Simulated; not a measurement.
Input

```yaml
crystal:
  lattice:
    - [2.5051261631, 0.0, 0.0]
    - [-1.2525630815, 2.1695028969, 0.0]
    - [0.0, 0.0, 4.0356405455]
  atoms:
    - { symbol: Co, position: [0.3333333333, 0.6666666667, 0.25] }
    - { symbol: Co, position: [0.6666666667, 0.3333333333, 0.75] }
hamiltonian:
  xc: revpbe
  pseudopotentials:
    kind: paw
    paw:
      Co: "pseudopotentials/Co.paw"
basis:
  ecutwfc: 420
  fft_grid_basis: typed
kpoints:
  mp_grid: { grid: [24, 24, 13], shift: [0, 0, 0] }
magnetization:
  spin_polarized: false
scf:
  occupations: { method: fermi_dirac, width: 0.1 }
output:
  stress: true
```

and its output:

```
Engine: dft, x86_64-unknown-linux-gnu
Pseudopotentials: kind: paw
Pseudopotential: Co, paw, valence charge 17, recommended cutoff 420 eV (normal) 
Functional definition: revPBE
  parameter kappa = 1.245
  parameter beta = 0.06672455060314922
  exchange = pbe_x(kappa = kappa, mu = beta*pi^2/3)
  correlation = pbe_c(beta = beta)
Crystal: 2 atoms, lattice volume = 21.933 Å³
Basis set: ecut = 420 eV, 403 PW (Γ)
Bands: 21, of which v1, the nominal top of the filled ones, is band 17 counted from 1 (16 counted from 0)
Symmetry: 24 space group operations
Space group: P63/mmc (ITA 194), of the structure as read, at distance tolerance 2.8e-5 Å
k-points: 427 of 7488
Non-local potential: Co, projectors of the file, l = 0: 3, l = 1: 2, l = 2: 3, l = 3: 1
PAW form: soft (Blöchl's): semilocal exchange-correlation on the pseudo side does not see the compensation charge
PAW frozen core: Co, regenerated for the run's functional, and the local potential with it (the file was generated under x = pbe(κ = 0.804, μ = 0.2195149727645171), c = pbe(β = 0.06672455060314922))
PAW one-centre angular grid: Co, 590 points (default); XC on 64 Gauss nodes
Initial density: superposition of atomic densities (neutral atoms: chi_scale 0, normalization atom), corrected by the library's trained network
Initial wavefunctions: pseudopotential atomic-orbital guess
Functional: x = revpbe(κ = 1.245, μ = 0.2195149727645171), c = pbe(β = 0.06672455060314922)
SCF iter   1: F=—  HF=-10258.843617 eV  |F-HF|=—  |Δ(HF+E_count)|=         —  Δρ=5.61e-3  dr2=2.20e-3  ethr=1.77e-3  ⟨swp⟩=4.3  Hψ=32823  notcnv=0
SCF iter   2: F=—  HF=-10258.844633 eV  |F-HF|=—  |Δ(HF+E_count)|=   1.02e-3  Δρ=2.53e-3  dr2=3.59e-4  ethr=6.47e-6  ⟨swp⟩=2.2  Hψ=19551  notcnv=0
SCF iter   3: F=—  HF=-10258.844962 eV  |F-HF|=—  |Δ(HF+E_count)|=   3.28e-4  Δρ=6.62e-4  dr2=3.10e-5  ethr=1.06e-6  ⟨swp⟩=2.3  Hψ=11766  notcnv=0
SCF iter   4: F=—  HF=-10258.844970 eV  |F-HF|=—  |Δ(HF+E_count)|=   8.60e-6  Δρ=1.20e-4  dr2=7.79e-7  ethr=9.12e-8  ⟨swp⟩=2.4  Hψ=14277  notcnv=0
SCF iter   5: F=—  HF=-10258.844970 eV  |F-HF|=—  |Δ(HF+E_count)|=   1.27e-7  Δρ=4.07e-5  dr2=1.15e-7  ethr=2.29e-9  ⟨swp⟩=2.5  Hψ=15854  notcnv=0
SCF iter   6: F=-10258.844970 eV  HF=-10258.844970 eV  |F-HF|=2.44e-10  |Δ(HF+E_count)|=   1.67e-8  Δρ=8.27e-6  dr2=6.69e-9  ethr=2.94e-10  ⟨swp⟩=4.0  Hψ=29560  notcnv=0
SCF 1 converged in 6 iterations: F = -10258.844970 eV  dr2 = 6.69e-9
SCF converged after 6 iterations
Free energy (F): -10258.844970 eV
Harris-Foulkes:  -10258.844970 eV  (|F-HF|=2.44e-10)
Internal energy: -10258.653786 eV  (E = F + TS)
E sigma→0 (E₀):  -10258.749378 eV
Entropy (-TS):   -0.191184 eV (-95.592 meV/atom)
Fermi energy:    18.457479 eV
--- Per-component energies (eV) ---
  E_band       = -493.974876
  E_kinetic    = 907.098349
  E_local      = -5693.251548  (includes V_loc(G=0)·N_el)
  E_nonlocal   = 905.099667
  E_hartree    = 2385.539571
  E_xc         = -318.115955
  E_vxc        = -410.065849  (∫ρ·V_xc dr)
  E_paw        = -3035.328699  (= ΣΔE_a)
  E_vpaw       = -973.942063  (= ΣTr[D̂ρ^β])
  E_aug_tail   = 0.000184  (compensation charges beyond the density's cutoff)
  E_ewald      = -5409.629446
  E_core_change = -0.065908  (= ΣΔE_core)
  E_smearing   = -0.191184  (= −TS)
  E_closure    = -0.000000  (closes the sum)
  Σ components = -10258.844970   (vs F -10258.844970, Δ=0.00e0)
--- Stress (GPa, compression-positive) ---
       -8.375323       0.000000       0.000000
        0.000000      -8.375323       0.000000
        0.000000       0.000000      -8.573714
  P = ⅓ Tr σ = -8.4415 GPa (-84.415 kbar)
```

The revPBE equation of state behind this (2 atoms in its input) took 12 s of wall time on one thread (processor not recorded). The program was a development build.
